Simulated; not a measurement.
Single points with PBE, PAW, spin-restricted, at the geometries given.

**Question.** Which of them gave these results: no gap, pressure 2.1 GPa, largest force 0.77 eV/Å, largest positive Bader charge +1.54 e?
A.
LaTe2Au (420 eV, 7×7×4 mesh on the cell that ran, as a rule the primitive one, gaussian 0.1845 eV)
Space group P4/nmm:1 (No. 129). a = 4.576 Å, b = 4.576 Å, c = 9.835 Å, α = 90.00°, β = 90.00°, γ = 90.00°
```
atom  site  symmetry       x       y       z
  Te    2c       4mm  0.5000  0.0000  0.8180
  La    2c       4mm  0.0000  0.5000  0.7622
  Te    2b      -4m2  0.0000  0.0000  0.5000
  Au    2a      -4m2  0.0000  0.0000  0.0000
```
B.
Cs2ZnBiCl6 (420 eV, 6×6×6 mesh on the cell that ran, as a rule the primitive one, fermi-dirac 0.1 eV)
```cif
data_structure
_symmetry_space_group_name_H-M 'Fm-3m'
_symmetry_Int_Tables_number 225
_cell_length_a 10.7301
_cell_length_b 10.7301
_cell_length_c 10.7301
_cell_angle_alpha 90.000
_cell_angle_beta 90.000
_cell_angle_gamma 90.000
_cell_volume 1235.40
loop_
_atom_site_label
_atom_site_type_symbol
_atom_site_symmetry_multiplicity
_atom_site_Wyckoff_symbol
_atom_site_fract_x
_atom_site_fract_y
_atom_site_fract_z
_atom_site_occupancy
Bi1 Bi 4 a 0.00000 0.00000 0.00000 1
Zn1 Zn 4 b 0.50000 0.00000 0.00000 1
Cs1 Cs 8 c 0.25000 0.25000 0.75000 1
Cl1 Cl 24 e 0.00000 0.00000 0.75220 1
```
C.
NaRhO (420 eV, 7×7×4 mesh on the cell that ran, as a rule the primitive one, fermi-dirac 0.1 eV)
```
CELL_PARAMETERS angstrom
2.99225 0.00419 0.00932
-1.49250 2.59972 -0.00542
0.01316 -1.73601 5.02983
ATOMIC_POSITIONS crystal
Na 0.99501 0.99857 0.99700
O 0.76763 0.54543 0.28270
Rh 0.48694 0.00055 0.50205
```

**Answer.** B. The others gave NaRhO: gap 0.55 eV, 4.3 GPa; LaTe2Au: no gap, 5.6 GPa.

Origins: NaRhO, a cell with a point defect; LaTe2Au, a known structure type with other elements, at an estimated volume; Cs2ZnBiCl6, a known structure type with other elements, at an estimated volume. Caveats for one or more cells: an odd or shifted mesh can miss the band edges, so this level's true gap may be smaller; wide smearing; many states at the Fermi level without spin polarisation, so a magnetic state may lie lower.

Cost: 3 timed runs behind this (inputs of 3 to 10 atoms) took 23 to 77 s of wall time each, on 1 to 2 threads (processor not recorded). The program was a development build.
